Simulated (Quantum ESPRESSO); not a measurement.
# TiTe (Pm-3m) in Quantum ESPRESSO: notebook, part 2 of 2

Quantum ESPRESSO 7.5. Earlier steps stand in the parts before.

**3. Energy-loss spectrum, PBE**

pw.in reads:

```
&CONTROL
  calculation = 'scf'
  prefix = 'pwscf'
  outdir = './tmp'
  pseudo_dir = './pseudo'
  tprnfor = .true.
  tstress = .true.
  disk_io = 'low'
/
&SYSTEM
  ibrav = 0
  nat = 2
  ntyp = 2
  ecutwfc = 70
  nbnd = 21
  occupations = 'smearing'
  smearing = 'mp'
  degauss = 0.01469973
/
&ELECTRONS
  conv_thr = 4d-10
  electron_maxstep = 120
  mixing_beta = 0.5
  startingwfc = 'random'
  mixing_mode = 'TF'
/
ATOMIC_SPECIES
Ti    47.8670 Ti_ONCV_PBE-1.2.upf
Te   127.6000 Te_ONCV_PBE-1.2.upf
CELL_PARAMETERS angstrom
   3.6310931200    0.0000000000    0.0000000000
   0.0000000000    3.6310931200    0.0000000000
   0.0000000000    0.0000000000    3.6310931200
ATOMIC_POSITIONS crystal
Ti     0.0000000000    0.0000000000    0.0000000000
Te     0.5000000000    0.5000000000    0.5000000000
K_POINTS automatic
5 5 5 0 0 0
```

scf2.in reads:

```
&CONTROL
  calculation = 'scf'
  prefix = 'pwscf'
  outdir = './tmp'
  pseudo_dir = './pseudo'
  tprnfor = .true.
  tstress = .true.
  disk_io = 'low'
/
&SYSTEM
  ibrav = 0
  nat = 2
  ntyp = 2
  ecutwfc = 70
  nbnd = 21
  occupations = 'smearing'
  smearing = 'mp'
  degauss = 0.01469973
/
&ELECTRONS
  conv_thr = 1d-11
  electron_maxstep = 120
  mixing_beta = 0.5
  startingwfc = 'file'
  mixing_mode = 'TF'
  startingpot = 'file'
/
ATOMIC_SPECIES
Ti    47.8670 Ti_ONCV_PBE-1.2.upf
Te   127.6000 Te_ONCV_PBE-1.2.upf
CELL_PARAMETERS angstrom
   3.6310931200    0.0000000000    0.0000000000
   0.0000000000    3.6310931200    0.0000000000
   0.0000000000    0.0000000000    3.6310931200
ATOMIC_POSITIONS crystal
Ti     0.0000000000    0.0000000000    0.0000000000
Te     0.5000000000    0.5000000000    0.5000000000
K_POINTS automatic
5 5 5 0 0 0
```

eels.in reads:

```
&LR_INPUT
  prefix = 'pwscf'
  outdir = './tmp'
  restart_step = 5000
  restart = .false.
/
&LR_CONTROL
  calculator = 'lanczos'
  approximation = 'TDDFT'
  q1 = 0.2043207738
  q2 = 0.2043207738
  q3 = 0
  itermax = 400
/
```

spectrum.in reads:

```
&LR_INPUT
  prefix = 'pwscf'
  outdir = './tmp'
  eels = .true.
  itermax0 = 400
  itermax = 20000
  extrapolation = 'osc'
  epsil = 0.05
  units = 1
  start = 0
  end = 40
  increment = 0.2
/
```

spectrum_short.in reads:

```
&LR_INPUT
  prefix = 'pwscf'
  outdir = './tmp'
  eels = .true.
  itermax0 = 266
  itermax = 20000
  extrapolation = 'osc'
  epsil = 0.05
  units = 1
  start = 0
  end = 40
  increment = 0.2
/
```

Potentials or basis: SG15 PBE 1.2.

The run is started by

```console
$ OMP_NUM_THREADS=1 pw.x -in pw.in > pw.out
$ OMP_NUM_THREADS=1 pw.x -in scf2.in > scf2.out
$ OMP_NUM_THREADS=1 turbo_eels.x -in eels.in > eels.out
$ OMP_NUM_THREADS=1 turbo_spectrum.x -in spectrum.in > spectrum.out
$ OMP_NUM_THREADS=1 turbo_spectrum.x -in spectrum_short.in > spectrum_short.out
```

pw.out:

```text
This program is part of the open-source Quantum ESPRESSO suite
     for quantum simulation of materials; please cite
[... 9 lines left out ...]
     --------------------
     sticks:   dense  smooth     PW     G-vecs:    dense   smooth      PW
     Sum        1049    1049    293                25533    25533    3911

     Using Slab Decomposition

     bravais-lattice index     =            0
     lattice parameter (alat)  =       6.8618  a.u.
     unit-cell volume          =     323.0790 (a.u.)^3
     number of atoms/cell      =            2
     number of atomic types    =            2
     number of electrons       =        28.00
     number of Kohn-Sham states=           21
     kinetic-energy cutoff     =      70.0000  Ry
     charge density cutoff     =     280.0000  Ry
     scf convergence threshold =      4.0E-10
     mixing beta               =       0.5000
     number of iterations used =            8  TF        mixing
     Exchange-correlation= PBE
                           (   1   4   3   4   0   0   0)

     celldm(1)=   6.861772  celldm(2)=   0.000000  celldm(3)=   0.000000
     celldm(4)=   0.000000  celldm(5)=   0.000000  celldm(6)=   0.000000

     crystal axes: (cart. coord. in units of alat)
               a(1) = (   1.000000   0.000000   0.000000 )
               a(2) = (   0.000000   1.000000   0.000000 )
               a(3) = (   0.000000   0.000000   1.000000 )

     reciprocal axes: (cart. coord. in units 2 pi/alat)
               b(1) = (  1.000000  0.000000  0.000000 )
               b(2) = (  0.000000  1.000000  0.000000 )
               b(3) = (  0.000000  0.000000  1.000000 )

     PseudoPot. # 1 for Ti read from file:
     Ti_ONCV_PBE-1.2.upf
     Pseudo is Norm-conserving, Zval = 12.0
     Generated using ONCVPSP code by D. R. Hamann
     Using radial grid of  602 points,  6 beta functions with:
                l(1) =   0
                l(2) =   0
                l(3) =   1
                l(4) =   1
                l(5) =   2
                l(6) =   2

     PseudoPot. # 2 for Te read from file:
     Te_ONCV_PBE-1.2.upf
     Pseudo is Norm-conserving, Zval = 16.0
     Generated using ONCVPSP code by D. R. Hamann
     Using radial grid of  602 points,  6 beta functions with:
                l(1) =   0
                l(2) =   0
                l(3) =   1
                l(4) =   1
                l(5) =   2
                l(6) =   2

     atomic species   valence    mass     pseudopotential
     Ti               12.00    47.86700     Ti( 1.00)
     Te               16.00   127.60000     Te( 1.00)

     48 Sym. Ops., with inversion, found

   Cartesian axes

     site n.     atom                  positions (alat units)
         1        Ti     tau(   1) = (   0.0000000   0.0000000   0.0000000  )
         2        Te     tau(   2) = (   0.5000000   0.5000000   0.5000000  )

     number of k points=    10  Methfessel-Paxton smearing, width (Ry)=  0.0147
                       cart. coord. in units 2pi/alat
        k(    1) = (   0.0000000   0.0000000   0.0000000), wk =   0.0160000
        k(    2) = (   0.0000000   0.0000000   0.2000000), wk =   0.0960000
        k(    3) = (   0.0000000   0.0000000   0.4000000), wk =   0.0960000
        k(    4) = (   0.0000000   0.2000000   0.2000000), wk =   0.1920000
        k(    5) = (   0.0000000   0.2000000   0.4000000), wk =   0.3840000
        k(    6) = (   0.0000000   0.4000000   0.4000000), wk =   0.1920000
        k(    7) = (   0.2000000   0.2000000   0.2000000), wk =   0.1280000
        k(    8) = (   0.2000000   0.2000000   0.4000000), wk =   0.3840000
        k(    9) = (   0.2000000   0.4000000   0.4000000), wk =   0.3840000
        k(   10) = (   0.4000000   0.4000000   0.4000000), wk =   0.1280000

     Dense  grid:    25533 G-vectors     FFT dimensions: (  40,  40,  40)

     Initial potential from superposition of free atoms

     starting charge      27.8514, renormalised to      28.0000
     Starting wfcs are random

     Self-consistent Calculation

     iteration #  1     ecut=    70.00 Ry     beta= 0.50
     Davidson diagonalization with overlap
     ethr =  1.00E-02,  avg # of iterations =  9.9

     Threshold (ethr) on eigenvalues was too large:
     Diagonalizing with lowered threshold

     Davidson diagonalization with overlap
     ethr =  1.33E-04,  avg # of iterations =  2.9

     total energy              =    -290.20589869 Ry
     estimated scf accuracy    <       0.03349642 Ry

     iteration #  2     ecut=    70.00 Ry     beta= 0.50
     Davidson diagonalization with overlap
     ethr =  1.20E-04,  avg # of iterations =  1.9

     total energy              =    -290.20608135 Ry
     estimated scf accuracy    <       0.00926780 Ry

     iteration #  3     ecut=    70.00 Ry     beta= 0.50
     Davidson diagonalization with overlap
     ethr =  3.31E-05,  avg # of iterations =  1.6

     total energy              =    -290.20599468 Ry
     estimated scf accuracy    <       0.00195569 Ry

     iteration #  4     ecut=    70.00 Ry     beta= 0.50
     Davidson diagonalization with overlap
     ethr =  6.98E-06,  avg # of iterations =  3.3

     total energy              =    -290.20629992 Ry
     estimated scf accuracy    <       0.00007016 Ry

     iteration #  5     ecut=    70.00 Ry     beta= 0.50
     Davidson diagonalization with overlap
     ethr =  2.51E-07,  avg # of iterations =  2.3

     total energy              =    -290.20630610 Ry
     estimated scf accuracy    <       0.00000449 Ry

     iteration #  6     ecut=    70.00 Ry     beta= 0.50
     Davidson diagonalization with overlap
     ethr =  1.60E-08,  avg # of iterations =  2.0

     total energy              =    -290.20630667 Ry
     estimated scf accuracy    <       0.00000058 Ry

     iteration #  7     ecut=    70.00 Ry     beta= 0.50
     Davidson diagonalization with overlap
     ethr =  2.05E-09,  avg # of iterations =  2.0

     total energy              =    -290.20630674 Ry
     estimated scf accuracy    <       0.00000003 Ry

     iteration #  8     ecut=    70.00 Ry     beta= 0.50
     Davidson diagonalization with overlap
     ethr =  1.22E-10,  avg # of iterations =  2.2

     total energy              =    -290.20630674 Ry
     estimated scf accuracy    <          6.0E-09 Ry

     iteration #  9     ecut=    70.00 Ry     beta= 0.50
     Davidson diagonalization with overlap
     ethr =  2.13E-11,  avg # of iterations =  2.0

     total energy              =    -290.20630674 Ry
     estimated scf accuracy    <          8.9E-10 Ry

     iteration # 10     ecut=    70.00 Ry     beta= 0.50
     Davidson diagonalization with overlap
     ethr =  3.17E-12,  avg # of iterations =  2.0

     End of self-consistent calculation

          k = 0.0000 0.0000 0.0000 (  3191 PWs)   bands (ev):

   -44.9727 -24.5681 -24.5681 -24.5544 -24.5544 -24.5544 -21.1717 -21.1717
   -21.1717  -0.3133  11.5923  11.5923  11.5923  11.6276  11.6276  13.5715
    13.5715  13.5715  14.5301  19.0988  19.0988

          k = 0.0000 0.0000 0.2000 (  3194 PWs)   bands (ev):

   -44.9719 -24.5680 -24.5634 -24.5559 -24.5559 -24.5543 -21.1848 -21.1700
   -21.1700   0.0035   8.9133  11.3627  11.3627  11.7858  12.7126  13.5994
    14.1270  14.1270  15.9457  18.7759  20.5352

          k = 0.0000 0.0000 0.4000 (  3178 PWs)   bands (ev):

   -44.9707 -24.5678 -24.5583 -24.5583 -24.5558 -24.5541 -21.2059 -21.1673
   -21.1673   0.6660   6.6532  11.0836  11.0836  12.0767  13.6453  13.7982
    15.2324  15.2324  16.6816  18.1702  19.8152

          k = 0.0000 0.2000 0.2000 (  3189 PWs)   bands (ev):

   -44.9712 -24.5656 -24.5610 -24.5572 -24.5559 -24.5555 -21.1832 -21.1830
   -21.1687   0.2994   8.9699   9.4065  11.4089  12.2052  13.3251  13.3447
    13.6287  14.5480  17.2548  19.4718  20.1511

          k = 0.0000 0.2000 0.4000 (  3201 PWs)   bands (ev):

   -44.9700 -24.5646 -24.5593 -24.5580 -24.5553 -24.5541 -21.2042 -21.1804
   -21.1666   0.9084   7.0411   9.7318  11.4123  12.1968  13.3438  13.8301
    14.0544  14.9614  16.7717  18.1191  20.4728

          k = 0.0000 0.4000 0.4000 (  3199 PWs)   bands (ev):

   -44.9688 -24.5615 -24.5609 -24.5574 -24.5573 -24.5492 -21.2016 -21.2015
   -21.1655   1.3884   7.8160   8.0648  11.6944  12.1985  12.9961  13.5713
    14.0168  14.0987  15.2847  19.3307  20.8023

          k = 0.2000 0.2000 0.2000 (  3182 PWs)   bands (ev):

   -44.9704 -24.5608 -24.5608 -24.5571 -24.5571 -24.5569 -21.1826 -21.1811
   -21.1811   0.5827   9.2916   9.5110   9.5110  12.7164  12.7164  13.7414
    14.1675  14.1675  17.7605  20.2933  20.2934

          k = 0.2000 0.2000 0.4000 (  3205 PWs)   bands (ev):

   -44.9692 -24.5607 -24.5597 -24.5587 -24.5568 -24.5531 -21.2024 -21.1802
   -21.1781   1.1609   7.3812   9.6777  10.2665  12.4291  12.9640  13.4323
    14.0659  15.0439  16.7349  18.0486  19.2453

          k = 0.2000 0.4000 0.4000 (  3190 PWs)   bands (ev):

   -44.9680 -24.5613 -24.5591 -24.5589 -24.5567 -24.5491 -21.1996 -21.1992
   -21.1771   1.6664   8.0252   8.1383  10.4338  12.1369  13.0835  13.0859
    14.1397  14.8934  15.5485  17.9792  18.5115

          k = 0.4000 0.4000 0.4000 (  3190 PWs)   bands (ev):

   -44.9668 -24.5620 -24.5620 -24.5614 -24.5490 -24.5490 -21.1967 -21.1954
   -21.1954   2.2377   8.2543   8.2543   8.5280  13.0481  13.3225  13.3225
    14.6609  14.6609  16.0384  16.1002  16.1002

     the Fermi energy is    12.7826 ev

!    total energy              =    -290.20630675 Ry
     estimated scf accuracy    <          5.0E-11 Ry
     smearing contrib. (-TS)   =       0.00078388 Ry
     internal energy E=F+TS    =    -290.20709062 Ry

     The total energy is F=E-TS. E is the sum of the following terms:
     one-electron contribution =    -108.99652835 Ry
     hartree contribution      =      61.85287641 Ry
     xc contribution           =     -32.78794379 Ry
     ewald contribution        =    -210.27549490 Ry

     convergence has been achieved in  10 iterations

     Forces acting on atoms (cartesian axes, Ry/au):

     atom    1 type  1   force =     0.00000000    0.00000000    0.00000000
     atom    2 type  2   force =     0.00000000    0.00000000    0.00000000

     Total force =     0.000000     Total SCF correction =     0.000000

     Computing stress (Cartesian axis) and pressure

          total   stress  (Ry/bohr**3)                   (kbar)     P=     -109.88
  -0.00074696   0.00000000   0.00000000         -109.88        0.00        0.00
   0.00000000  -0.00074696   0.00000000            0.00     -109.88        0.00
   0.00000000   0.00000000  -0.00074696            0.00        0.00     -109.88

=------------------------------------------------------------------------------=
   JOB DONE.
=------------------------------------------------------------------------------=
```

It took 12 min on 1 thread of Arm Neoverse V1, shared host; peak memory 0.55 GiB.

Results:

```yaml
Free_energy: -3948.4580 eV
Pressure: -11.0 GPa
Band_gap_on_the_k_mesh: none (metal or under the smearing width)
Peak_of_the_energy-loss_function: 18.0 eV
```

Energy-loss function at q = [0.35355, 0.35355, 0.0] (Å⁻¹, cartesian):
| energy (eV) | loss |
| --- | --- |
| 0.0 | 0.000 |
| 1.8 | 0.015 |
| 3.4 | 0.052 |
| 5.2 | 0.124 |
| 7.0 | 0.181 |
| 8.6 | 0.249 |
| 10.4 | 0.389 |
| 12.2 | 0.658 |
| 13.8 | 1.007 |
| 15.6 | 1.449 |
| 17.4 | 2.114 |
| 19.0 | 1.920 |
| 20.8 | 0.896 |
| 22.4 | 0.484 |
| 24.2 | 0.291 |
| 26.0 | 0.185 |
| 27.6 | 0.121 |
| 29.4 | 0.079 |
| 31.2 | 0.060 |
| 32.8 | 0.058 |
| 34.6 | 0.069 |
| 36.4 | 0.104 |
| 38.0 | 0.167 |
| 39.8 | 0.274 |

Caveat: the k mesh is coarse; the Lanczos chain is short for so many electrons, so humps in the spectrum may be artefacts. The run has no spin-orbit coupling, so splittings on Te are missing.
